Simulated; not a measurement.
**RbLaS₂ in the NaFeO2-type structure, explained**

**The experiment.** The Crystallography Open Database holds a measured cell of trigonal RbLaS2 (space group R-3m) at 293 K (1996): a, c = 4.296, 22.930 Å, 30.54 Å³/atom.

Computed with an electronic-structure code (plane waves, PAW, 420 eV cutoff): PBEsol, scalar-relativistic, no spin polarisation, 8×8×8 k-mesh, Gaussian smearing of 0.05 eV; PAW files: the program's generated set soft_2.

The start was a prototype's sites filled with these elements; the Crystallography Open Database holds the compound in this structure.

The relaxed structure (symmetry read at 0.01 Å). The structure is trigonal, space group R-3m (No. 166). Conventional cell: a = 4.268 Å, b = 4.268 Å, c = 22.621 Å, α = 90.00°, β = 90.00°, γ = 120.00°. Around Rb (site symmetry -3m) lie 6 S at 3.35 Å. Around La (site symmetry -3m) lie 6 S at 2.89 Å. S (site symmetry 3m) has 3 La at 2.89 Å as nearest neighbours. (Neighbours are counted to 15 % beyond the shortest distance.)

Results at this level of theory:

```
Volume                                                : 29.74 Å³/atom
Band gap                                              : 2.52 eV
Smallest direct gap                                   : 2.71 eV
f electrons (orthogonalised atomic orbitals)          : La 0.26
Formation energy from the elements (0 K, uncorrected) : -1.91 eV/atom
Bulk modulus (Birch–Murnaghan)                        : 40 GPa
Pressure derivative B0′                               : 4.9
```

**Question.** Should it be a metal or an insulator?

**Answer.** Formal charges Rb⁺, La³⁺, S²⁻ balance and leave closed shells on every ion, so a band insulator is expected, and the gap is 2.52 eV.

It is indirect: 2.52 eV, against 2.71 eV for the smallest direct gap. Within 0.6 eV of the edges the projected states are 89 % S 3p at the top of the valence band and 70 % La 5d at the bottom of the conduction band. Crossing the gap moves an electron from the anion's filled p shell to the metal's empty orbitals, as in ionic insulators.

Shannon's ionic radii give a check on the bond lengths: Rb⁺ with 6 neighbours 1.52 Å + S²⁻ 1.84 Å = 3.36 Å against a computed mean of 3.35 Å; La³⁺ with 6 neighbours 1.03 Å + S²⁻ 1.84 Å = 2.87 Å against a computed mean of 2.89 Å. Sums and bonds agree within 3 %, so ion sizes set the bond lengths.

**Question.** How stiff is it, in energy terms?

**Answer.** B0·V0 = 40.1 GPa × 29.74 Å³ = 7.45 eV/atom sets the scale: near the minimum ΔE ≈ ½ B0 V0 x², with x = V/V0 − 1, and a pressure of 0.4 GPa squeezes the volume by about 1 %. At the ends of the curve: x = −4.0 % predicts 5.9 meV/atom and the run gives 6.4; x = +4.0 % predicts 6.0 meV/atom and the run gives 5.5. Compression costs more and expansion less than the parabola says, since the crystal stiffens as it shrinks; B0′ measures that.

**Comparison.** The computed cell (4.268, 22.621 Å, 29.74 Å³/atom) differs from the database's by −2.6 % in volume, about −0.9 % in length. PBEsol was built to cure PBE's overestimate of volumes, and the static lattice lacks thermal expansion.

Kohn–Sham gaps of semilocal functionals lie under measured ones, often by a third or more. Spin–orbit coupling, which matters for such heavy elements, is left out.

Wall time of the runs with 4 atoms in the input, where recorded: PBEsol single point, 15 s; PBEsol fixed-volume relaxation (4 runs), 19 to 20 s each. They ran on 4 threads (processor not recorded). The times give a sense of scale, and aren't a controlled comparison. The program was a development build.
